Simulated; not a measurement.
Relaxed sheet of Te2W (a trial structure of the 1H type), cell area A = 10.670 Å²:

```
CELL_PARAMETERS angstrom
3.51010 0.00000 0.00000
-1.75505 3.03983 0.00000
0.00000 0.00000 32.00000
ATOMIC_POSITIONS crystal
W 0.00000 0.00000 0.50000
Te 0.33333 0.66667 0.55700
Te 0.33333 0.66667 0.44300
```

Theory: DFT PBE+D3(BJ), scalar-relativistic, plane waves, PAW. Plane waves to 420 eV, a k mesh through Γ of 12×12×1 on the computed 3-atom cell and Gaussian smearing (0.02 eV); no spin polarisation. No periodic images along c.

Under biaxial strain, atoms relaxed, stress positive in compression; ΔE is the free energy at this smearing, of which the stress is the derivative:

```
strain (%)  σxx (N/m)  σyy (N/m)  ΔE (meV/cell) thickness (Å)
        -2      2.381      2.381          30.14          3.705
        +2     -2.029     -2.029          28.34          3.592
```

Q: Which in-plane elastic constants follow from the stresses?

A: With εxx = εyy = ε the tension along x is (C11 + C12)ε. The central difference gives C11 + C12 = (2.381 − (-2.029))/0.04 = 110.2 N/m and C22 + C12 = 110.2 N/m. The layer modulus for a change of area, (C11 + C22 + 2C12)/4, is 55.1 N/m.

Q: Do the energies agree?

A: The second difference [ΔE(−ε) + ΔE(+ε)]/(A·ε²) = (30.14 + 28.34) meV/(10.670 Å² × 0.0004) × 16.02 N/m per eV/Å² = 219.5 N/m should equal C11 + C22 + 2C12 = 220.5 N/m; they differ by 0.5 %, so the two routes agree. The stress in compression and in tension differ in size because of the third-order constants.

Q: The unstrained thickness between the outer atoms is 3.648 Å. How does it respond?

A: d ln t/dε = (3.592 − 3.705)/(3.648 × 0.04) = -0.77: the sheet thins as it is stretched, as its bonds turn towards the plane.

Q: The gap on the k mesh is 1.240 eV at −2 %, 1.197 eV unstrained and 0.983 eV at +2 %. What is its slope?

A: On the stretched side -107 meV a percent, on the compressed side -21 meV a percent. The slopes differ in sign or size, which suggests that different band extrema set the gap on the two sides.

An atom lies near a switch of its D3 coefficient C6 between reference coordination numbers, so the dispersion energy changes steeply there and can make or shift the minimum.

The sheet resists a change of area with a modulus of 55.1 N/m and softens as it is stretched. This probably reflects anharmonic W–Te bonding, although the dispersion term may contribute. The thickness responds less than rigid W–Te bonds would require, so stretching lengthens the bonds as well as tilting them.

The gap falls clearly in tension, as expected when weaker W d–Te p overlap brings the band edges at K together. The weak change in compression suggests that a conduction valley between Γ and K takes over, in which case the gap may pass through a maximum between the computed points. Spin-orbit coupling, which strongly splits the valence edge at K in tungsten dichalcogenides, would narrow the gap and could move this crossover.

WTe2 normally adopts a distorted octahedral, semimetallic structure, so these values describe the prismatic polymorph and not the usual phase. Equal biaxial strain cannot separate C11 from C12, which leaves Young's modulus and the in-plane Poisson ratio undetermined.

Wall time of the runs with 3 atoms in the input, where recorded: PBE+D3(BJ) cell relaxation, 48 s on 2 threads of Intel Xeon at 2.5 GHz (Skylake/Cascade Lake); PBE+D3(BJ) relaxation (5 runs), 85 s to 2.4 min each on one thread of Arm Neoverse V2. Launch command of the longest: `dft run input.yaml --threads 1 --pin off --max-ram 2560MiB --backend cpu --events-out ev --progress --plain --runs-dir out`. This isn't a like-for-like benchmark. The hosts were shared, so the times are rough. The program was a development build.
